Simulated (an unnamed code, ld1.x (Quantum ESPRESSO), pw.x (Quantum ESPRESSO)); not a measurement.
pw.x on bcc V: one setting changed

Potential: PAW, ld1.x (Quantum ESPRESSO) 7.5, PBEsol; core [Ar], reference 3d3 4s2 4p0; waves: 4s (bound): rcut 1.95, rcutus 2.65 bohr; 4s channel at 4.2 Ry: rcut 1.95, rcutus 2.65 bohr; 4p (bound, empty): rcut 1.90, rcutus 2.45 bohr; 4p channel at 1.4 Ry: rcut 1.90, rcutus 2.45 bohr; 3d (bound): rcut 1.85, rcutus 2.20 bohr; 3d channel at 0.95 Ry: rcut 1.85, rcutus 2.20 bohr; local part: all-electron potential smoothed inside 2.45 bohr (lloc = -1); core correction: a·sin(br)/r model core, default radius (core density twice the valence density); augmentation: BESSEL, radius 1.80 bohr.

The reference run (k-mesh 16³, cutoffs 40/320 Ry, Fermi–Dirac 0.01 Ry, mixing_beta 0.4, conv_thr 1e-9, no spin) gives 2.62 GPa at 12.922 Å³/atom, where all-electron LAPW gives 1.03 GPa. This run, with its own iteration cap, changes tot_charge to -2, a wrong or extreme entry chosen on purpose.

```
&control
  calculation='scf', prefix='x', pseudo_dir='./', outdir='./tmp', tstress=.true., disk_io='none'
/
&system
  ibrav=0, nat=1, ntyp=1, ecutwfc=40, ecutrho=320, nbnd=9,
  occupations='smearing', smearing='fd', degauss=0.01, tot_charge=-2
/
&electrons
  conv_thr=1e-09, mixing_beta=0.4, electron_maxstep=70
/
ATOMIC_SPECIES
V 1.0 V.UPF
CELL_PARAMETERS angstrom
  -1.47827959 1.47827959 1.47827959
  1.47827959 -1.47827959 1.47827959
  1.47827959 1.47827959 -1.47827959
ATOMIC_POSITIONS crystal
V 0.0000 0.0000 0.0000
K_POINTS automatic
16 16 16 0 0 0
```

```bash
pw.x < V.scf.in > V.scf.out
```

Question: How does the run end?

Answer: It converges in 11 iterations; the free energy moves by +25.49 eV/atom and the pressure by +376.59 GPa. The cell is charged against a uniform background, so energy and pressure depend on the zero of the potential and are not those of the crystal.

```
Message from routine setup:
     using ibrav=0 with symmetry is DISCOURAGED, use correct ibrav instead
     lattice parameter (alat)  =       4.8386  a.u.
     unit-cell volume          =      87.2020 (a.u.)^3
     number of electrons       =         7.00
     number of Kohn-Sham states=            9
     kinetic-energy cutoff     =      40.0000  Ry
     charge density cutoff     =     320.0000  Ry
     scf convergence threshold =      1.0E-09
     Exchange-correlation= SLA  PW   PSX  PSC
     number of k points=   145  Fermi-Dirac smearing, width (Ry)=  0.0100
     iteration #  1     ecut=    40.00 Ry     beta= 0.40
     total energy              =     -93.61789606 Ry
     estimated scf accuracy    <       0.15105032 Ry
     iteration #  2     ecut=    40.00 Ry     beta= 0.40
     total energy              =     -93.67367916 Ry
     estimated scf accuracy    <       0.01685673 Ry
     iteration #  3     ecut=    40.00 Ry     beta= 0.40
     total energy              =     -93.72089671 Ry
     estimated scf accuracy    <       0.00350024 Ry
     [... 5 iterations left out ...]
     iteration #  9     ecut=    40.00 Ry     beta= 0.40
     total energy              =     -93.72770648 Ry
     estimated scf accuracy    <          1.6E-09 Ry
     iteration # 10     ecut=    40.00 Ry     beta= 0.40
     total energy              =     -93.72770648 Ry
     estimated scf accuracy    <          1.1E-09 Ry
     iteration # 11     ecut=    40.00 Ry     beta= 0.40
     the Fermi energy is    14.4484 ev
!    total energy              =     -93.72770648 Ry
     estimated scf accuracy    <          2.8E-11 Ry
     smearing contrib. (-TS)   =      -0.00540457 Ry
     The total energy is F=E-TS. E is the sum of the following terms:
     one-electron contribution =      12.56776066 Ry
     hartree contribution      =       1.27566678 Ry
     xc contribution           =     -11.91575941 Ry
     ewald contribution        =     -16.28412700 Ry
     one-center paw contrib.   =     -79.36584294 Ry
     convergence has been achieved in  11 iterations
          total   stress  (Ry/bohr**3)                   (kbar)     P=     3792.09
     Message from routine punch:
     Nothing written, as per user request (disk_io='none')
```

The run took about 12 s on one core of a shared host (Neoverse-V1, 32 threads, 247 GiB, load 14).
